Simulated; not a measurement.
The elements of this relaxed trial crystal are hidden behind letters.

```
lattice vectors (Å)
   3.7257    0.0000    0.0000
  -1.8628    3.2265    0.0000
   0.0000    0.0000    6.7657
fractional positions
X 0.0029 0.3355 0.3592
X 0.6645 0.9971 0.6408
X 0.0029 0.6673 0.6408
X 0.6645 0.6673 0.3592
X 0.3327 0.9971 0.3592
X 0.3327 0.3355 0.6408
X 0.3333 0.6667 0.0000
Z 0.0000 0.0000 0.0000
```

Theory: DFT PBE, scalar-relativistic, plane waves, PAW. Settings of the last relaxation (8-atom cell): 420 eV, 12×12×6 k points, Gaussian smearing of 0.10 eV, no spin polarisation.

```
Space group                                : P312 (No. 149)
Conventional cell                          : a = 3.726 Å, c = 6.766 Å
Volume per atom                            : 10.17 Å³
Density                                    : 1.94 g/cm³
Energy over the elements                   : +0.15 eV/atom
Gap on the 12×12×6 mesh of the 8-atom cell : 0 eV (a metal)
```

Energies are uncorrected and count from the elements' standard states at the same level.

Question: X is an s-block element of period 2 and Z is a p-block element of period 3. Which elements are they?

Answer: X = Be, Z = S, so the formula is Be7S. Density times volume gives a mean mass of 1.94 × 10.17/1.6605 = 11.9 u per atom, and this set has 11.9 u. Among the elements that the hints allow, noble gases aside, only these give it. Be on a site of symmetry 1 is surrounded by 9 Be at 2.13–2.28 Å, 1 Be at 2.73 Å and 1 S at 2.73 Å; Be on a site of symmetry 32 has 3 S at 2.15 Å and 6 Be at 2.73 Å; S is surrounded by 3 Be at 2.15 Å and 6 Be at 2.73 Å.

Symmetry constrained the relaxation, so the result can be a saddle point. Another cell of the same search, in Amm2, lies 20 meV/atom lower, so this cell isn't the stable form at this level.

Time and hardware: 3 of the runs behind this (PBE cell relaxation; inputs of 8 atoms) took 13 s to 1.7 min of wall time each, on one thread of AMD EPYC 7R43 (Zen 3). Launch command: `dft run input.yaml --threads 1 --pin off --max-ram 2560MiB --backend cpu --events-out ev --progress --plain --runs-dir out`. The hosts were shared, and the program was a development build.
